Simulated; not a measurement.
The cell is an ordered 6-atom cell of InGa₂N₃ on the zincblende lattice (I-4m2); cell and atoms were relaxed with r2SCAN. Space group I-4m2 (No. 119), tetragonal; conventional cell a = 3.285 Å, c = 14.095 Å, 12.67 Å³ an atom. Ga has 4 N at 1.96–1.97 Å; N has 4 Ga at 1.97 Å; N has 2 Ga at 1.96 Å and 2 In at 2.14 Å; In has 4 N at 2.14 Å.

```
CELL_PARAMETERS angstrom
-1.64232 1.64232 7.04773
1.64232 -1.64232 7.04773
1.64232 1.64232 -7.04773
ATOMIC_POSITIONS crystal
Ga 0.82694 0.82694 0.00000
N 0.25000 0.75000 0.50000
Ga 0.17306 0.17306 0.00000
N 0.59686 0.09686 0.50000
In 0.50000 0.50000 0.00000
N 0.90314 0.40314 0.50000
```

4 runs of the program on this cell differ in the functional (and in the settings that go with it). Levels are in eV from each run's valence top; v1 is the last filled band, c1 the first empty one.

Run A, mean stress -0.6 GPa (compression positive):
```
point     v5     v3     v1    c1    c2    c3
    Γ  -1.96  -0.25   0.00  1.79  5.00  5.17
    X  -3.51  -3.42  -2.73  4.13  5.77  6.45
    P  -3.69  -3.12  -2.79  4.66  4.73  7.15
```

Run B, mean stress 0.0 GPa (compression positive):
```
point     v5     v3     v1    c1    c2    c3
    Γ  -1.85  -0.25   0.00  1.03  4.27  4.46
    X  -3.36  -3.25  -2.58  3.48  5.06  5.72
    P  -3.53  -2.97  -2.63  4.00  4.07  6.39
```

Run C, mean stress +5.3 GPa (compression positive):
```
point     v5     v3     v1    c1    c2    c3
    Γ  -1.80  -0.26   0.00  0.69  3.82  4.03
    X  -3.31  -3.17  -2.52  3.09  4.63  5.26
    P  -3.47  -2.91  -2.57  3.60  3.66  5.91
```

Run D, mean stress -0.8 GPa (compression positive):
```
point     v5     v3     v1    c1    c2    c3
    Γ  -1.98  -0.24   0.00  2.44  5.72  5.89
    X  -3.55  -3.46  -2.76  4.84  6.50  7.18
    P  -3.74  -3.15  -2.82  5.38  5.45  7.89
```

**Question.** Match the runs to PBE, r2SCAN, HSE06, PBE0.

**Answer.** A is HSE06, B is r2SCAN, C is PBE, D is PBE0. In order of the gap: PBE 0.69, r2SCAN 1.03, HSE06 1.79, PBE0 2.44 eV. The stress vanishes for r2SCAN, which relaxed the cell.

The cell comes from a prototype generator: it can be a known phase or a hypothetical one. Spin polarisation is off.

The runs are scalar-relativistic, without spin-orbit coupling.

The program warns that its thresholds are loose for a hybrid's stress.

Wall times with 6 atoms in the input: PBE band structure, 9.5 s; r2SCAN single point, 18 s; PBE relaxation, 62 s; r2SCAN relaxation, 93 s; HSE06 single point, 3.7 min; PBE0 single point, 3.9 min. They ran on 4 threads of Arm Neoverse V1. Launch command: `dft run input.yaml --threads 4 --pin off --max-ram 6451MiB --backend cpu --events-out ev --progress --plain --runs-dir out`. Each time covers all that its run computed. The hosts were shared, so the times are rough. The program was a development build.
